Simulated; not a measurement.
All numbers below come from DFT PBE, scalar-relativistic, plane waves, PAW. Cutoff 420 eV, Γ-centred 8×8×8 mesh (6-atom cell), Gaussian smearing of 0.10 eV, no spin polarisation.

The zero of energy is the elements' standard structures at the same level; no fitted shifts are applied. The references include black phosphorus.

Problem. Find a candidate orthorhombic metal with formula LaPSe₄, with a formation energy near −0.88 eV/atom and a density near 4.78 g/cm³, in a cell of 6 atoms. Its symmetry should be I222 (No. 23).

Solution. LaPSe₄, space group I222 (No. 23). Around La lie 8 Se at 3.08–3.23 Å and 2 P at 3.83 Å; P is surrounded by 4 Se at 2.23 Å and 2 La at 3.83 Å; Se is surrounded by 1 P at 2.23 Å and 2 La at 3.08–3.23 Å.

```
La P Se
1.0
    -3.06265    3.60049    3.82816
     3.06265   -3.60049    3.82816
     3.06265    3.60049   -3.82816
La P Se
1 1 4
Direct
  0.00000 0.00000 0.00000
  0.50000 0.50000 0.00000
  0.84226 0.88904 0.38510
  0.49606 0.11096 0.95322
  0.15774 0.54284 0.04678
  0.50394 0.45716 0.61490
```

- Volume per atom: 28.14 Å³
- Density: 4.78 g/cm³
- Formation energy: −0.88 eV/atom
- Gap on the 8×8×8 mesh of the 6-atom cell: 0.03 eV by band count, less than the smearing, so the run treats it as a metal

The structure comes from a generated guess, relaxed at this level; another structure or a mixture of phases may lie lower. The answer needn't be unique; the calculation gave this one.

The reference forms of P and Se are held partly by dispersion forces, which this level lacks. A structure relaxed within its symmetry needn't be a true minimum. Small gaps are read on the mesh alone, and bands can cross between its points.

Of two of the runs behind this (PBE cell relaxation; inputs of 6 atoms), the shorter took 5.2 min of wall time and the longer 14 min, on one thread of Intel Xeon at 2.5 GHz (Skylake/Cascade Lake). Launch command: `dft run input.yaml --threads 1 --pin off --max-ram 2560MiB --backend cpu --events-out ev --progress --plain --runs-dir out`. The hosts were shared, so the times are rough. The program was a development build.
